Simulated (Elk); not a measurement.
# A metal with nuclear charge 13.67 (Al–Si)

In a virtual crystal each site holds one averaged atom with a fractional nuclear charge, a model of a random alloy or of doping without local disorder.

Elk 11.2.3 (with local patches), all-electron APW+lo, PBE, scalar-relativistic bands, R·Kmax = 7.5, lmax = 8, energies extrapolated to zero smearing, Fermi–Dirac smearing of 0.054 eV, spheres of 2.48 bohr, meshes bcc 17×17×17, fcc 16×16×16, hcp 15×15×9; all structures at 16.16 Å³/atom, hcp at c/a = 1.62. For eight real non-magnetic metals such differences agreed with a second LAPW code within 2 meV/atom on the same meshes, but the meshes themselves leave up to 10 meV/atom. N(EF) comes from the interpolated density of states. The volume was set, not relaxed.

(1) Which structure is lowest at this volume?

Answers

(1) hcp, 5 meV/atom below fcc, too close to call on these meshes:

| structure | E − E(bcc, no spin) (meV/atom) | N(EF), interpolated DOS (states/eV/atom) |
| --- | --- | --- |
| bcc | 0.0 | 0.49 |
| fcc | -35.1 | 0.43 |
| hcp | -39.6 | 0.43 |

Cost: 3 timed runs behind this needed 6.4 to 15 s of wall time each, on one thread of Arm Neoverse V2. Launch command: `OMP_NUM_THREADS=1 elk`. The hosts were shared, so the times are rough.
